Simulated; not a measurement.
## Pt, hcp: geometry optimisation

Method: DFT, r2SCAN, plane waves (500 eV) with PAW, scalar-relativistic. The PAW files were generated under PBE, with cores re-solved for the functional.

k-point mesh 13×13×7, Fermi-Dirac smearing 0.05 eV, starting moments 1.00 ×2 μB. Cell and atoms relax.

Starting structure:

```yaml
crystal:
  lattice:
    - [2.77405, 0.00000, 0.00000]
    - [-1.38702, 2.40239, 0.00000]
    - [0.00000, 0.00000, 4.53002]
  atoms:
    - { symbol: Pt, position: [0.33333, 0.66667, 0.25000] }
    - { symbol: Pt, position: [0.66667, 0.33333, 0.75000] }
```

Problem. The pressure at the start is 5.3 GPa. By how much does the volume change?

Solution. From 15.09 to 15.41 Å³ per atom, 2.1 %. The final cell has a = 2.733 Å, c = 4.763 Å (c/a = 1.743).

Problem. How much energy does the relaxation gain?

Solution. 29.1 meV per atom.

Problem. Which magnetic state does it end in?

Solution. non-magnetic.

Cost: a run of the r2SCAN relaxation behind this (2 atoms in its input) took 2.5 min of wall time on 2 threads of Arm Neoverse V1, with a peak memory of 0.68 GiB. The host was shared, so the time is rough. The program was a development build.
